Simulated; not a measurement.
A relaxation of cell and atoms of a 12-atom cell of Mg3CdF8 built on the fluorite structure (relaxed group Cmmm) with the program, at the level r2SCAN. It starts from the PBE minimum.

```yaml
crystal:
  lattice:
    - [3.6176671973, -5.1591937789, 0.0]
    - [3.6176671973, 5.1591937789, 0.0]
    - [0.0, 0.0, 3.6227029393]
  atoms:
    - { symbol: Mg, position: [0.0, 0.5, 0.0] }
    - { symbol: F, position: [0.3914787481, 0.1329497802, 0.5] }
    - { symbol: F, position: [0.1329497802, 0.3914787481, 0.5] }
    - { symbol: Mg, position: [0.5, 0.5, 0.5] }
    - { symbol: F, position: [0.8601745226, 0.1398254774, 0.0] }
    - { symbol: F, position: [0.6205042845, 0.3794957155, 0.0] }
    - { symbol: Cd, position: [0.0, 0.0, 0.5] }
    - { symbol: F, position: [0.3794957155, 0.6205042845, 0.0] }
    - { symbol: F, position: [0.1398254774, 0.8601745226, 0.0] }
    - { symbol: Mg, position: [0.5, 0.0, 0.0] }
    - { symbol: F, position: [0.8670502198, 0.6085212519, 0.5] }
    - { symbol: F, position: [0.6085212519, 0.8670502198, 0.5] }
kpoints:
  mp_grid: { grid: [4, 4, 6] }
hamiltonian:
  xc: r2scan
scf:
  occupations: { method: fermi_dirac, width: 0.02 }
relax:
  f_tol: 0.005
  cell: {}
```

The trajectory has 6 recorded frames, each with positions in Å and forces in eV/Å. Some frames, the last among them, repeat a geometry solved again on a basis re-selected at its cell; pressure is positive in compression.

Step 1: energy 0.0 meV/atom from step 1, largest force component 0.076 eV/Å, pressure -4.95 GPa
```xyz
12
Lattice="3.6177 -5.1592 0.0000 3.6177 5.1592 0.0000 0.0000 0.0000 3.6227" Properties=species:S:1:pos:R:3:forces:R:3 pbc="T T T"
Mg    1.8088    2.5796    0.0000    0.0000    0.0000    0.0000
F     1.8972   -1.3338    1.8114   -0.0516    0.0388    0.0000
F     1.8972    1.3338    1.8114   -0.0516   -0.0388    0.0000
Mg    3.6177    0.0000    1.8114    0.0000    0.0000    0.0000
F     3.6177   -3.7164    0.0000    0.0000   -0.0756    0.0000
F     3.6177   -1.2434    0.0000    0.0000    0.0063    0.0000
Cd    0.0000    0.0000    1.8114    0.0000    0.0000    0.0000
F     3.6177    1.2434    0.0000    0.0000   -0.0063    0.0000
F     3.6177    3.7164    0.0000    0.0000    0.0756    0.0000
Mg    1.8088   -2.5796    0.0000    0.0000    0.0000    0.0000
F     5.3381   -1.3338    1.8114    0.0516    0.0388    0.0000
F     5.3381    1.3338    1.8114    0.0516   -0.0388    0.0000
```

Step 2: energy -6.9 meV/atom from step 1, largest force component 0.109 eV/Å, pressure -2.04 GPa
```xyz
12
Lattice="3.5842 -5.1100 0.0000 3.5842 5.1100 0.0000 0.0000 0.0000 3.5918" Properties=species:S:1:pos:R:3:forces:R:3 pbc="T T T"
Mg    1.7921    2.5550    0.0000    0.0000    0.0000    0.0000
F     1.8705   -1.3159    1.7959    0.0839   -0.0612    0.0000
F     1.8705    1.3159    1.7959    0.0839    0.0612    0.0000
Mg    3.5842    0.0000    1.7959    0.0000    0.0000    0.0000
F     3.5842   -3.6953    0.0000    0.0000    0.1085    0.0000
F     3.5842   -1.2330    0.0000    0.0000   -0.0290    0.0000
Cd    0.0000    0.0000    1.7959    0.0000    0.0000    0.0000
F     3.5842    1.2330    0.0000    0.0000    0.0290    0.0000
F     3.5842    3.6953    0.0000    0.0000   -0.1085    0.0000
Mg    1.7921   -2.5550    0.0000    0.0000    0.0000    0.0000
F     5.2979   -1.3159    1.7959   -0.0839   -0.0612    0.0000
F     5.2979    1.3159    1.7959   -0.0839    0.0612    0.0000
```

Q: Estimate where the relaxation ends.

A:
Step 3: energy -8.7 meV/atom from step 1, largest force component 0.061 eV/Å, pressure +0.21 GPa
```xyz
12
Lattice="3.5595 -5.0759 0.0000 3.5595 5.0759 0.0000 0.0000 0.0000 3.5645" Properties=species:S:1:pos:R:3:forces:R:3 pbc="T T T"
Mg    1.7798    2.5380    0.0000    0.0000    0.0000    0.0000
F     1.8675   -1.3141    1.7822    0.0037    0.0265    0.0000
F     1.8675    1.3141    1.7822    0.0037   -0.0265    0.0000
Mg    3.5595    0.0000    1.7822    0.0000    0.0000    0.0000
F     3.5595   -3.6582    0.0000    0.0000   -0.0154    0.0000
F     3.5595   -1.2290    0.0000    0.0000    0.0613    0.0000
Cd    0.0000    0.0000    1.7822    0.0000    0.0000    0.0000
F     3.5595    1.2290    0.0000    0.0000   -0.0613    0.0000
F     3.5595    3.6582    0.0000    0.0000    0.0154    0.0000
Mg    1.7798   -2.5380    0.0000    0.0000    0.0000    0.0000
F     5.2516   -1.3141    1.7822   -0.0037    0.0265    0.0000
F     5.2516    1.3141    1.7822   -0.0037   -0.0265    0.0000
```

Step 4: energy -8.8 meV/atom from step 1, largest force component 0.011 eV/Å, pressure +0.01 GPa
```xyz
12
Lattice="3.5612 -5.0798 0.0000 3.5612 5.0798 0.0000 0.0000 0.0000 3.5664" Properties=species:S:1:pos:R:3:forces:R:3 pbc="T T T"
Mg    1.7806    2.5399    0.0000    0.0000    0.0000    0.0000
F     1.8687   -1.3129    1.7832   -0.0037   -0.0063    0.0000
F     1.8687    1.3129    1.7832   -0.0037    0.0063    0.0000
Mg    3.5612    0.0000    1.7832    0.0000    0.0000    0.0000
F     3.5612   -3.6616    0.0000    0.0000    0.0109    0.0000
F     3.5612   -1.2246    0.0000    0.0000   -0.0036    0.0000
Cd    0.0000    0.0000    1.7832    0.0000    0.0000    0.0000
F     3.5612    1.2246    0.0000    0.0000    0.0036    0.0000
F     3.5612    3.6616    0.0000    0.0000   -0.0109    0.0000
Mg    1.7806   -2.5399    0.0000    0.0000    0.0000    0.0000
F     5.2536   -1.3129    1.7832    0.0037   -0.0063    0.0000
F     5.2536    1.3129    1.7832    0.0037    0.0063    0.0000
```

Step 5: energy -8.8 meV/atom from step 1, largest force component 0.001 eV/Å, pressure 0.00 GPa
```xyz
12
Lattice="3.5622 -5.0800 0.0000 3.5622 5.0800 0.0000 0.0000 0.0000 3.5654" Properties=species:S:1:pos:R:3:forces:R:3 pbc="T T T"
Mg    1.7811    2.5400    0.0000    0.0000    0.0000    0.0000
F     1.8687   -1.3132    1.7827   -0.0010   -0.0011    0.0000
F     1.8687    1.3132    1.7827   -0.0010    0.0011    0.0000
Mg    3.5622    0.0000    1.7827    0.0000    0.0000    0.0000
F     3.5622   -3.6603    0.0000    0.0000    0.0003    0.0000
F     3.5622   -1.2244    0.0000    0.0000    0.0009    0.0000
Cd    0.0000    0.0000    1.7827    0.0000    0.0000    0.0000
F     3.5622    1.2244    0.0000    0.0000   -0.0009    0.0000
F     3.5622    3.6603    0.0000    0.0000   -0.0003    0.0000
Mg    1.7811   -2.5400    0.0000    0.0000    0.0000    0.0000
F     5.2557   -1.3132    1.7827    0.0010   -0.0011    0.0000
F     5.2557    1.3132    1.7827    0.0010    0.0011    0.0000
```

Step 6: energy -8.3 meV/atom from step 1, largest force component 0.001 eV/Å, pressure +0.04 GPa
```xyz
12
Lattice="3.5622 -5.0800 0.0000 3.5622 5.0800 0.0000 0.0000 0.0000 3.5654" Properties=species:S:1:pos:R:3:forces:R:3 pbc="T T T"
Mg    1.7811    2.5400    0.0000    0.0000    0.0000    0.0000
F     1.8687   -1.3132    1.7827   -0.0013   -0.0008    0.0000
F     1.8687    1.3132    1.7827   -0.0013    0.0008    0.0000
Mg    3.5622    0.0000    1.7827    0.0000    0.0000    0.0000
F     3.5622   -3.6603    0.0000    0.0000   -0.0001    0.0000
F     3.5622   -1.2244    0.0000    0.0000    0.0009    0.0000
Cd    0.0000    0.0000    1.7827    0.0000    0.0000    0.0000
F     3.5622    1.2244    0.0000    0.0000   -0.0009    0.0000
F     3.5622    3.6603    0.0000    0.0000    0.0001    0.0000
Mg    1.7811   -2.5400    0.0000    0.0000    0.0000    0.0000
F     5.2557   -1.3132    1.7827    0.0013   -0.0008    0.0000
F     5.2557    1.3132    1.7827    0.0013    0.0008    0.0000
```

In 5 steps the volume changed by -4.6 %; between the first SCF and the last, each on a basis chosen for its cell, the energy fell by 8.3 meV an atom. Final cell: the symmetry is Cmmm (No. 65, orthorhombic); a = 7.124 Å, b = 10.160 Å, c = 3.565 Å in the conventional setting, 10.75 Å³ an atom. Around Mg lie 8 F at 2.10–2.21 Å; around F lie 3 Mg at 2.14–2.17 Å and 1 Cd at 2.28 Å; around Mg lie 8 F at 2.14–2.16 Å; around F lie 2 Mg at 2.10 Å and 2 Cd at 2.28 Å; around F lie 4 Mg at 2.16–2.21 Å; around Cd lie 8 F at 2.28 Å.

It took 5.7 s on 1 × NVIDIA H100 80GB HBM3 with 2 threads of AMD EPYC 7R13 Processor (Zen 3) (shared host), load about 1.1 per core; peak host memory 1.3 GiB.

All values are calculated for a non-magnetic cell, which may be hypothetical.
